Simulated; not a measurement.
The elements of this relaxed trial crystal are hidden behind letters.

```
lattice vectors (Å)
   3.7933    0.0000    0.0000
  -1.8967    3.2851    0.0000
   0.0000    0.0000    7.8776
fractional positions
X 0.0000 0.0000 0.0160
X 0.6667 0.3333 0.6486
Z 0.3333 0.6667 0.2808
Z 0.0000 0.0000 0.3957
```

The calculation used DFT PBE, scalar-relativistic, plane waves, PAW. The final run on the 4-atom cell used 420 eV, a Γ-centred 12×12×6 mesh, 0.10 eV smearing and no spin polarisation.

- Space group: P3m1 (No. 156)
- Conventional cell: a = 3.793 Å, c = 7.878 Å
- Volume per atom: 24.54 Å³
- Density: 3.96 g/cm³
- Energy over the elements: −0.28 eV/atom
- Gap on the 12×12×6 mesh of the 4-atom cell: 0 eV (a metal)

Energies are uncorrected and count from the elements' standard states at the same level.

Q: X is a d-block element of period 5 and Z is a p-block element of period 3. Which elements are they?

A: X = Y, Z = Si, so the formula is YSi. Density times volume gives a mean mass of 3.96 × 24.54/1.6605 = 58.5 u per atom, and this set has 58.5 u. Among the elements that the hints allow, noble gases aside, only these give it. Y on its first site is surrounded by 4 Si at 2.99–3.02 Å and 9 Y at 3.63–3.79 Å; Y on its second site is surrounded by 3 Si at 2.96 Å, 9 Y at 3.63–3.79 Å and 3 Si at 3.63 Å; Si on its first site has 3 Si at 2.37 Å, 3 Y at 3.02 Å and 3 Y at 3.63 Å; 1 more site not described.

A later test with randomly moved atoms came back to the same energy, though modes that don't fit the test's cell weren't probed.

Wall times with 4 atoms in the input, where recorded: PBE single point, 4.4 s; PBE cell relaxation (2 runs), 44 s to 3.1 min each. They ran on one thread of Intel Xeon at 2.5 GHz (Skylake/Cascade Lake). Launch command: `dft run input.yaml --threads 1 --pin off --max-ram 2560MiB --backend cpu --events-out ev --progress --plain --runs-dir out`. This isn't a like-for-like benchmark. The hosts were shared, so the times are rough. The program was a development build.
